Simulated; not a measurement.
A generator proposed this cell of LiSe3.

```xyz
4
Lattice="2.3684 1.3674 4.0749 -2.3684 1.3674 4.0749 0.0000 -2.7348 4.0749" Properties=species:S:1:pos:R:3 pbc="T T T"
Li    0.0000    0.0000    0.0000
Se    0.0000    0.0000    9.3237
Se    0.0000    0.0000    2.9009
Se    0.0000    0.0000    6.1123
```

Theory: DFT PBE, scalar-relativistic, plane waves, PAW. Cutoff 420 eV; k points 6×6×6 on the computed 4-atom cell (Γ-centred); Gaussian smearing, width 0.10 eV; no spin polarisation.

Energies over the elements count from the elements' standard structures at the same level, with no fitted energy shifts.

Problem. How far from equilibrium is it?

Solution. The pressure is 1.6 GPa (the mean over three directions, positive in compression), the largest force is 0.64 eV/Å, and the energy is +0.06 eV/atom against the elements. The shortest distance is 2.87 Å.

Problem. How much does it gain on relaxing, and where does it end?

Solution. Relaxing gains about 0.15 eV/atom (the start's value is from the coarse mesh, so the gain is rough) in 13 ionic steps and ends at −0.09 eV/atom on the finer mesh. The symmetry stays R-3m (No. 166). The volume per atom grows by 20.8 %, from 19.8 to 23.9 Å³. The shortest distance goes from 2.87 Å (Se–Se) to 2.52 Å (Li–Se). Conventional cell: a = 4.959 Å, c = 13.470 Å. Around Li lie 2 Se at 2.52 Å; around Se on a site of symmetry 3m lie 1 Li at 2.52 Å and 6 Se at 2.88–2.92 Å; Se on a site of symmetry -3m is surrounded by 6 Se at 2.88 Å.

The last run used a 12×12×12 mesh for its 4-atom cell and Gaussian smearing of 0.10 eV. An odd number of electrons in the primitive cell allows no gap without spin; a larger cell or a magnetic state could open one. The reference form of Se is held partly by dispersion forces, which this level lacks. The relaxation can't lower the symmetry of the start. A structure relaxed within its symmetry needn't be a true minimum.

Wall time of the runs with 4 atoms in the input, where recorded: PBE single point, 9.5 s; PBE cell relaxation (2 runs), 85 s to 5.3 min each. They ran on one thread of Intel Xeon at 2.5 GHz (Skylake/Cascade Lake). Launch command: `dft run input.yaml --threads 1 --pin off --max-ram 2560MiB --backend cpu --events-out ev --progress --plain --runs-dir out`. The times give a sense of scale, and aren't a controlled comparison. The hosts were shared with other jobs. The program was a development build.
